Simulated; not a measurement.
# Si(111) with Li on 50 % of the top atoms and H on the rest: bands and core levels

Aim: core-level components, unfolded bands and work function of Si(111) with Li on 50 % of the top atoms and H on the rest.

Method: DFT, PBE, plane-wave PAW, default files, scalar-relativistic.

Most raw output is cut from this account.

## Step 1: Starting point

The cell holds 32 atoms: 2 Li, 6 H and 24 Si. Cell: a = 7.679 Å, b = 7.679 Å, c = 24.854 Å, α = 90.0°, β = 90.0°, γ = 60.0°. It derives from Si. How the cell was made: terminated face; group: Li; share of top atoms: 0.5; rest: H; oxygen in back bonds: 0; lower face: H. Regions: ad, 4 atoms (2 Li and 2 H); L1, 4 atoms (4 Si); L2, 4 atoms (4 Si); L3, 4 atoms (4 Si); mid, 4 atoms (4 Si); rest, 12 atoms (8 Si and 4 H). Vacuum lies along c.

## Step 2: Relaxation

The cut or typed positions aren't at rest, and spectra shift with geometry, so the relaxation comes first. 12 atoms are held to stand for the bulk. A dipole correction cancels the field between unlike faces.

Input file input.yaml:

```yaml
crystal:
  lattice:
    - [7.6791796437, 0.0, 0.0]
    - [3.8395898218, 6.6503646517, 0.0]
    - [0.0, 0.0, 24.8537769138]
  atoms:
    - { symbol: Li, position: [0.0, 0.0, 0.718352666] }
    - { symbol: Li, position: [0.5, 0.0, 0.718352666] }
    - { symbol: H, position: [0.0, 0.5, 0.679324393] }
    - { symbol: H, position: [0.5, 0.5, 0.679324393] }
    - { symbol: Si, position: [0.0, 0.0, 0.624201986] }
    - { symbol: Si, position: [0.5, 0.0, 0.624201986] }
    - { symbol: Si, position: [0.0, 0.5, 0.624201986] }
    - { symbol: Si, position: [0.5, 0.5, 0.624201986] }
[... 20 atom lines left out ...]
    - { symbol: H, position: [0.0, 0.0, 0.281647334] }
    - { symbol: H, position: [0.5, 0.0, 0.281647334] }
    - { symbol: H, position: [0.0, 0.5, 0.281647334] }
    - { symbol: H, position: [0.5, 0.5, 0.281647334] }
kpoints:
  mp_grid: { grid: [3, 3, 1] }
scf:
  occupations: { method: fermi_dirac, width: 0.02 }
  n_extra_bands: 23
hamiltonian:
  xc: pbe
  pseudopotentials: { kind: paw }
output:
  forces: true
  write_potential: true
  volumetric_format: []
efield:
  axis: 3
  dipole_correction: true
relax:
  f_tol: 0.03
  max_steps: 70
  constraints: [{ sites: [20, 21, 22, 23, 24, 25, 26, 27, 28, 29, 30, 31] }]
```

Run with:

```
$ dft run input.yaml --threads 4 --pin off --max-ram 11264MiB --backend cpu --events-out ev --progress --plain --runs-dir out
```

Wall time 4.2 min (4 threads of Arm Neoverse V1, shared host); peak memory 2.1 GiB; 15 min of CPU time.

Relaxation path:

```csv
step,energy less that of the first step (eV),largest force component (eV/Å)
1,0.0000,3.1955
2,-0.4459,1.2440
3,-0.5344,0.1951
4,-0.5239,0.1659
5,-0.5374,0.0105
6,-0.5404,0.0507
7,-0.5519,0.0821
8,-0.5822,0.0933
9,-0.6340,0.1257
10,-0.7116,0.1707
11,-0.8185,0.2175
12,-0.9569,0.2604
13,-1.1231,0.2889
14,-1.3126,0.3076
15,-1.4851,0.2862
16,-1.6183,0.1670
17,-1.6760,0.1224
18,-1.7026,0.0946
19,-1.7071,0.0275
20,-1.7071,0.0279
```

Relaxation step 4 was tried and not accepted.

The run keeps the 4 symmetry operations that it works with, so distortions that break them were not tested.

The atoms that moved most (Å):

```csv
atom,dx,dy,dz,length
Li1,0.000,2.157,-0.666,2.258
Li2,0.000,2.157,-0.666,2.258
Si6,0.000,-0.018,0.334,0.334
Si5,0.000,-0.018,0.334,0.334
H4,0.000,-0.225,0.066,0.234
H3,0.000,-0.225,0.066,0.234
Si12,0.000,0.092,0.136,0.165
Si11,0.000,0.092,0.136,0.165
```

Numbers from this step:

```
free energy                                                         : -15762.3754 eV
Fermi energy                                                        : 0.6215 eV
symmetry operations                                                 : 4
gap on the k-mesh                                                   : 0.8924 eV
ionisation potential, upper face                                    : 2.969 eV
upper vacuum level less the lowest empty level (Kohn–Sham affinity) : 2.076 eV
ionisation potential, lower face                                    : 4.651 eV
```

The relaxation ends 53 meV an atom lower, with a largest force component of 0.028 eV/Å on the free atoms.

## Step 3: Layer-resolved bands, DOS and potential

This is the main run. States are solved along the surface zone's path and weighed by where they lie along the normal, since photoemission sees the top layers. The cell holds 4 small cells, so the bands are unfolded.

Input file input.yaml:

```yaml
crystal:
  lattice:
    - [7.6791796437, 0.0, 0.0]
    - [3.8395898218, 6.6503646517, 0.0]
    - [0.0, 0.0, 24.8537769138]
  atoms:
    - { symbol: Li, position: [-0.1621921457, 0.3243842914, 0.6915757167] }
    - { symbol: Li, position: [0.3378078543, 0.3243842914, 0.6915757167] }
    - { symbol: H, position: [0.0168803722, 0.4662392555, 0.6819996967] }
    - { symbol: H, position: [0.5168803722, 0.4662392555, 0.6819996967] }
    - { symbol: Si, position: [0.0013724122, -0.0027448244, 0.6376318577] }
    - { symbol: Si, position: [0.5013724122, -0.0027448244, 0.6376318577] }
    - { symbol: Si, position: [0.0009707173, 0.4980585653, 0.6186862234] }
    - { symbol: Si, position: [0.5009707173, 0.4980585653, 0.6186862234] }
[... 20 atom lines left out ...]
    - { symbol: H, position: [0.0, 0.0, 0.281647334] }
    - { symbol: H, position: [0.5, 0.0, 0.281647334] }
    - { symbol: H, position: [0.0, 0.5, 0.281647334] }
    - { symbol: H, position: [0.5, 0.5, 0.281647334] }
kpoints:
  mp_grid: { grid: [3, 3, 1] }
scf:
  occupations: { method: fermi_dirac, width: 0.02 }
  n_extra_bands: 35
hamiltonian:
  xc: pbe
  pseudopotentials: { kind: paw }
output:
  forces: true
  write_potential: true
  volumetric_format: []
  dos:
    projected:
      site_lists:
        adsorbate: [0, 1, 2, 3]
        layer_1: [4, 5, 6, 7]
        layer_2: [8, 9, 10, 11]
        layer_3: [12, 13, 14, 15]
        middle: [16, 17, 18, 19]
        other_layers: [20, 21, 22, 23, 24, 25, 26, 27, 28, 29, 30, 31]
    de: 0.05
    e_range: [-30, 12]
    method: { smearing: { sigma: 0.12, scheme: gaussian } }
  eigenstates:
    kpoints:
      - [0.33333333, -0.33333333, 0.0]
      - [0.25, -0.375, 0.0]
      - [0.16666667, -0.41666667, 0.0]
      - [0.08333333, -0.45833333, 0.0]
      - [0.0, 0.5, 0.0]
      - [-0.08333333, 0.45833333, 0.0]
      # [... 29 more points ...]
      - [0.25, 0.5, 0.0]
      - [0.29166667, -0.41666667, 0.0]
    e_range: [-8.0, 6.0]
    unfold:
      supercell_matrix: [[2, 0, 0], [0, 2, 0], [0, 0, 1]]
      layers:
        axis: 3
        edges: [0.120706, 0.391725, 0.403454, 0.569769, 0.608418, 0.852514]
efield:
  axis: 3
  dipole_correction: true
```

The job ended after 4.2 min (4 threads; peak memory 4.6 GiB).

This step gave:

```
Fermi energy                                   : 0.5990 eV
zero of energy                                 : valence-band maximum
share of occupied states in no projected shell : 0.0119 of the occupied states in the window
```

A(k,E), total over k along the path and E. Zero: valence-band maximum.

Ten even steps from '_' (0.15 eV⁻¹) to '@' (5.91 eV⁻¹), each cell a mean:
```
--::::--++######**++##%%##%%%%##**++==----------::::----::--
....::::::::==++**##%%@@@@@@%%**----::::::------======--....
..::::::::----==++******++++++==--------::::::::::==++--::..
==------------::::::--============--------::::..::--::::--==
::::::............::::--==--::::--------==========--::::::::
____________________..........____..::::::::------..________
________________________..______________........____________
____________________..::--::..______________________________
____________......::==******==--::....______________________
______________..--==**********==----::::..........__________
__________....--======--..::==++------::::::::::..__________
..........::====--==--......::--==========----------::......
----::..::==--::----....____..::--::..::--------------::----
::::--==++==::----..____________::::::::..::::::--==----::::
::::--==--::----..______________..::::............::==----::
++++==------::......................::::::::::::::::::==++++
::::::..........__________________......................::::
________....__________________________....__________________
______......................................________________
__....::....__________________________....::..______________
----::......................................::--------------
....__....______________________________....................
```
Columns: k along the path (Å⁻¹) from 0 to 2.58; rows upwards: E (eV) from -7.25 to 4.06.

A(k,E), top over k along the path and E. Zero: valence-band maximum.

Values in eV⁻¹, 12 rows by 16 columns, each cell a mean:
```
0.48 0.60 0.74 0.90 0.85 0.88 1.02 1.02 0.73 0.61 0.56 0.61 0.61 0.57 0.56 0.46
0.40 0.51 0.66 0.66 0.64 0.72 0.68 0.69 0.61 0.58 0.60 0.46 0.42 0.62 0.59 0.41
0.47 0.41 0.36 0.43 0.57 0.66 0.77 0.73 0.68 0.67 0.60 0.61 0.60 0.53 0.39 0.47
0.06 0.06 0.06 0.07 0.09 0.14 0.23 0.19 0.13 0.14 0.21 0.26 0.27 0.13 0.07 0.06
0.17 0.19 0.21 0.23 0.27 0.48 0.79 0.67 0.40 0.28 0.22 0.19 0.18 0.18 0.17 0.16
0.12 0.13 0.15 0.24 0.50 0.64 0.45 0.55 0.56 0.45 0.39 0.33 0.32 0.20 0.13 0.12
0.27 0.21 0.27 0.45 0.38 0.28 0.15 0.18 0.36 0.31 0.35 0.40 0.40 0.36 0.26 0.27
0.25 0.37 0.46 0.31 0.32 0.12 0.09 0.10 0.20 0.32 0.22 0.23 0.25 0.40 0.39 0.25
0.52 0.43 0.30 0.32 0.15 0.12 0.12 0.12 0.12 0.24 0.26 0.15 0.14 0.16 0.36 0.51
0.14 0.17 0.23 0.16 0.12 0.10 0.09 0.09 0.12 0.16 0.24 0.22 0.19 0.18 0.15 0.14
0.13 0.23 0.26 0.22 0.18 0.18 0.18 0.18 0.17 0.17 0.22 0.25 0.15 0.14 0.14 0.12
0.26 0.22 0.14 0.11 0.12 0.14 0.15 0.15 0.15 0.14 0.15 0.22 0.32 0.30 0.27 0.27
```
Columns: k along the path (Å⁻¹) from 0 to 2.58; rows upwards: E (eV) from -7.25 to 4.06.

A(k,E), middle over k along the path and E. Zero: valence-band maximum.

Ten even steps from '_' (0.05 eV⁻¹) to '@' (1.81 eV⁻¹), each cell a mean:
```
::::::--**%%@@%%**++**##****####****++==========--------::::
....::------==++**##%%@@@@@@@@**==----::::------==++==--....
::::--::----==++**%%%%%%######++==------::::::::::==**==--::
**++========--::::--==++====++====----==--::::::::==----++**
::::::::..............::==--....::------==++========--::::::
______________________......______..::------==++==::..______
________________________..______________....::::..__________
____________________..::----..______________________________
____________......::++******++==--::....____________________
____________....--++**%%@@%%**==--------::......____________
________....::==++++**++--==**##++--::::--------::..________
..::::------++**++==++::....--==++****++==------====--::::..
**++--::==**++--==++..........--------==++******++--====****
----==****++--====..__________..------------====++**++==----
::----==--::----::..____________..--::::::::::::--==++----::
----==--::::::::::................::::::............::==----
----::....::--..__________________..::......________..::----
________::--..______________________..--..__________________
______::::......____________________....::..________________
....--::....________________________......::::............__
++==::....::::::::::::::::::::::::::::::..::--==++++++++++++
..........______________________________..::::::::..........
```
Columns: k along the path (Å⁻¹) from 0 to 2.58; rows upwards: E (eV) from -7.25 to 4.06.

A(k,E), bottom over k along the path and E. Zero: valence-band maximum.

Ten even steps from '0' (0.02 eV⁻¹) to '9' (1.86 eV⁻¹), each cell a mean:
```
322345665579999754333222123323
111222356677887422212222334211
111112334564444432221111133111
221111111124443332222222331112
000000000001221012223344311110
000000000000000000111222100000
000000000000000000000000000000
000000000001321000000000000000
000000001246764321000000000000
000000012456566432211000000000
000001134442124433332222100000
001112443421112343334433331100
221124323310001232112233333222
223454233100000023211111233322
444432331000000012321111124444
666544211111111111234444444566
221111110000000000111111111222
000001000000000000010000000000
000111222222222211111000000000
001121100000000011112110000000
222111111111111111111222222222
000110000000000000001111111000
```
Columns: k along the path (Å⁻¹) from 0 to 2.58; rows upwards: E (eV) from -7.25 to 4.06.

Peaks of A(k,E) at the labelled points: for each region the eleven nearest the zero at most, each over 6 % of that point's highest, less those above the energy where the solved bands run out; weight and spread sum the levels within three half widths or 0.3 eV, so near peaks share levels. Peaks of the spectral function, the first 40 of 120 rows:

```csv
point,weight on,E (eV),A (1/eV),weight near the peak,rms spread of levels (eV)
K,total,-6.63,3.166,2.055,0.049
K,total,-5.55,0.504,0.161,-
K,total,-4.01,3.842,3.329,0.23
K,total,-3.35,1.935,1.429,0.276
K,total,-2.39,3.029,2.316,0.21
K,total,-0.49,0.667,0.351,0
K,total,2.33,2.972,3.031,0.239
K,total,3.65,1.837,2.148,0.217
K,total,4.07,2.484,2.888,0.326
K,top,-6.67,0.526,0.341,0.061
K,top,-5.55,0.158,0.072,0
K,top,-4.03,0.821,0.687,0.24
K,top,-2.45,0.529,0.421,0.241
K,top,-1.61,0.201,0.111,0.164
K,top,-0.49,0.349,0.202,0
K,top,1.99,0.916,0.802,0.175
K,top,3.65,0.552,0.655,0.217
K,top,4.07,0.76,0.885,0.329
K,middle,-6.63,1.53,0.99,0.043
K,middle,-5.55,0.145,0.026,-
K,middle,-4.21,0.994,0.914,0.232
K,middle,-3.33,0.646,0.414,0.224
K,middle,-2.39,1.664,1.243,0.176
K,middle,-0.49,0.146,0.064,-
K,middle,2.35,1.373,1.306,0.228
K,middle,3.63,0.494,0.514,0.219
K,middle,4.05,0.574,0.694,0.339
K,bottom,-6.59,0.789,0.486,0.011
K,bottom,-3.97,1.619,1.167,0.132
K,bottom,-3.35,0.965,0.635,0.214
K,bottom,-2.35,0.641,0.456,0.217
K,bottom,2.33,0.579,0.491,0.21
K,bottom,3.65,0.591,0.733,0.213
K,bottom,4.07,0.849,0.969,0.315
Γ,total,-6.65,1.304,0.948,0.099
Γ,total,-5.55,1.405,0.821,0
Γ,total,-3.83,0.977,0.684,0.131
Γ,total,-2.49,0.894,0.46,0.142
Γ,total,-1.75,1.016,0.431,0.109
Γ,total,-0.81,4.525,4.586,0.201
```

The DOS has structure finer than the step of the table below, so its rows give means over 0.5 eV, whole bins alone (the curve runs from -13.4 to 3.87 eV). Peaks (eV: height): total -4.03: 24.6, -2.43: 24.4, -2.03: 24.2, 3.67: 31.8; Si 3p -4.03: 18.4, -3.13: 19.6, -2.43: 21.9, -2.03: 22.2; Si 3s -9.83: 7.91, -9.53: 8.80, -8.93: 9.59, -6.53: 7.66; H 1s -6.73: 1.27, -5.43: 1.45, -4.53: 1.29, -4.03: 3.94; Li 2p* 1.77: 3.77.

* holds the states left over by the projection beside any projected weight of its own. DOS against E, zero at the valence-band maximum; means over each step; values in states/eV/cell:

```csv
E (eV),total,Si 3p,Si 3s,H 1s,Li 2p*,Li 2s
-12.5,0,0,0,0,0,0
-12.0,0.0290,0.00135,0.0263,6.3e-4,1.7e-4,5.9e-4
-11.5,2.01,0.252,1.67,0.0415,0.0117,0.0331
-11.0,3.00,0.526,2.29,0.105,0.0174,0.0645
-10.5,6.36,1.47,4.57,0.205,0.0371,0.0825
-10.0,6.82,1.67,4.67,0.360,0.0422,0.0851
-9.5,9.40,2.54,6.48,0.293,0.0520,0.0334
-9.0,10.6,2.94,6.96,0.588,0.0647,0.0389
-8.5,5.74,1.73,3.62,0.348,0.0349,0.00849
-8.0,4.87,1.45,2.87,0.500,0.0333,0.0134
-7.5,5.34,1.90,2.81,0.589,0.0421,0.00351
-7.0,5.03,2.15,2.27,0.539,0.0482,0.0227
-6.5,14.2,7.14,5.85,1.00,0.159,0.0443
-6.0,7.51,3.73,2.97,0.725,0.0837,0.00896
-5.5,5.78,2.79,1.88,0.969,0.0801,0.0607
-5.0,3.57,1.94,1.14,0.427,0.0451,0.0141
-4.5,5.55,3.67,0.920,0.867,0.0666,0.0244
-4.0,16.1,11.8,1.60,2.45,0.218,0.0418
-3.5,11.5,9.91,0.843,0.613,0.129,0.0235
-3.0,16.0,14.1,0.858,0.912,0.179,0.0342
-2.5,17.1,15.2,1.23,0.455,0.200,0.0336
-2.0,19.6,17.9,0.854,0.508,0.255,0.0388
-1.5,12.5,11.4,0.457,0.409,0.190,0.0206
-1.0,6.93,6.67,0.0724,0.0420,0.120,0.0232
-0.5,11.3,9.71,0.705,0.115,0.328,0.433
0.0,1.14,1.09,0.00808,1.0e-3,0.0374,0.00360
0.5,0.0606,0.0353,0.0163,4.7e-4,0.00851,2.2e-5
1.0,3.50,1.96,0.949,0.0652,0.467,0.0582
1.5,9.97,4.68,2.14,0.237,1.59,1.32
2.0,14.7,7.03,3.45,0.375,2.47,1.41
2.5,17.4,9.29,3.24,0.604,3.50,0.746
3.0,19.7,10.1,3.20,0.576,4.97,0.773
3.5,24.2,13.1,2.40,0.942,7.09,0.661
```

This run's widths, added to any smearing of the DOS itself: Gaussian 0.45 eV, Lorentzian 0.1 eV plus 0.08 an eV of depth. Intensity against binding energy, zero at the valence-band maximum; values in % of the maximum within 13 eV:

```csv
binding energy (eV),21.2 eV,40.8 eV,1253.6 eV,1486.7 eV,9251.7 eV
-1.0,1.87,2.47,1.78,1.66,1.12
-0.5,2.89,4.11,2.78,2.54,1.49
0.0,10.3,17.4,10.3,9.09,3.69
0.5,46.6,87.4,45.0,39.7,16.7
1.0,29.3,46.2,28.6,25.0,8.81
1.5,49.0,62.6,41.4,36.5,14.7
2.0,59.9,78.4,58.5,52.1,23.1
2.5,57.3,73.8,59.4,53.7,27.2
3.0,68.5,80.5,53.7,48.4,24.5
3.5,68.5,75.9,48.1,44.0,25.5
4.0,98.1,98.6,49.7,46.5,31.1
4.5,96.3,96.0,39.8,37.7,27.7
5.0,71.8,74.1,39.3,38.0,31.6
5.5,78.6,83.8,52.7,51.4,45.3
6.0,72.0,79.4,67.1,66.0,61.1
6.5,73.1,83.8,81.6,80.5,75.8
7.0,69.0,77.6,68.9,68.1,64.5
7.5,58.1,67.4,61.3,60.8,58.0
8.0,49.5,61.9,66.9,66.6,64.6
8.5,46.5,62.3,81.2,81.0,80.0
9.0,49.3,69.1,97.2,97.1,96.6
9.5,46.4,66.0,97.2,97.2,97.6
10.0,39.0,57.0,82.1,82.1,82.5
10.5,29.7,45.8,66.6,66.7,66.9
11.0,19.1,33.2,49.2,49.3,49.4
11.5,-,19.8,30.8,30.9,31.1
12.0,-,10.6,16.1,16.2,16.3
12.5,-,6.18,9.01,9.01,9.01
13.0,-,4.18,5.85,5.85,5.82
```

[end of part 1 of 2]

[Logs are printed without paths, hosts, clocks, repeated set-up lines and the standing remarks that a program may print on its own settings, such as how far it seeks lower states.]

[Hosts, paths, dates, database ids (printed as entryN), source tags and the programs' standing remarks are cut or masked in the printed files.]

[Maps of the electrostatic potential energy from the program leave out the sawtooth potential of an applied field or a dipole correction, so their vacuum need not be flat; work functions include it.]
